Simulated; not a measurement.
**Notes on Ba2Mg3F8**

```yaml
crystal:
  lattice:
    - [4.22784, -0.00353, -0.00302]
    - [2.12012, -7.44365, 0.00396]
    - [0.00426, 0.00439, -5.97149]
  atoms:
    - { symbol: Ba, position: [0.86997, 0.29504, 0.46057] }
    - { symbol: Ba, position: [0.15714, 0.71084, 0.95393] }
    - { symbol: Mg, position: [0.38862, 0.18317, 0.99687] }
    - { symbol: Mg, position: [0.59420, 0.82067, 0.49746] }
    - { symbol: F, position: [0.30813, 0.39574, 0.19257] }
    - { symbol: F, position: [0.70280, 0.60887, 0.70752] }
    - { symbol: F, position: [0.31831, 0.33987, 0.73834] }
    - { symbol: F, position: [0.66987, 0.66956, 0.23762] }
    - { symbol: F, position: [0.47519, 0.05411, 0.30486] }
    - { symbol: F, position: [0.54513, 0.94742, 0.82200] }
    - { symbol: F, position: [0.94740, 0.15348, 0.01838] }
    - { symbol: F, position: [0.05641, 0.83397, 0.50734] }
    - { symbol: Mg, position: [0.28793, 0.58485, 0.48972] }
```

Method: r2SCAN, no spin polarisation; PAW, plane waves to 500 eV, 5×3×3 (shifted by 0, 0.5, 0.5 steps) mesh, fermi-dirac occupations (width 0.1 eV), atoms fixed.

Task: What do density and ELF say about some of the short contacts?

Result: F–Mg at 1.91 Å: least valence density 0.36 e/Å³ and ELF 0.08 there, a closed-shell (ionic or weak) contact. Ba–F at 2.61 Å: least valence density 0.22 e/Å³ and ELF 0.08 there, a closed-shell (ionic or weak) contact. Ba–Mg at 2.84 Å: least valence density 0.18 e/Å³ and ELF 0.21 there. These are pseudo-fields; inside the PAW spheres they differ from the all-electron ones.

Task: Where is the largest force?

Result: The largest is on Mg4: 2.51 eV/Å, components (0.88, -2.35, -0.02). It makes 124° with the line to a nearest neighbour, F8 at 1.91 Å.

Task: Metal or insulator? Give the gap.

Result: The gap on the k mesh is 0.63 eV; the mesh may miss the band edges, so the true gap of this level can be smaller.

Task: What does the stress say?

Result: The pressure is 7.1 GPa (compression positive), so with the atoms held at these fractions the cell would first expand; the forces are large, so a full relaxation may end otherwise. The principal stresses 5.5, 7.2, 8.4 GPa differ, so its shape would change too.

Task: Is it stable against the elements?

Result: -3.19 eV an atom against the elements' usual phases (free molecules for gases, crystals otherwise, with no correction for O₂ or N₂), so it is bound against them; other compounds may still compete. Relaxing would lower it.

Origin: a cell with a point defect, so it need not be a known compound. Caveats: an odd or shifted mesh can miss the band edges, so this level's true gap may be smaller; atoms or cell far from equilibrium.

Timing: the run behind this (13 atoms in its input) took 85 s of wall time on 2 threads (processor not recorded). The program was a development build.
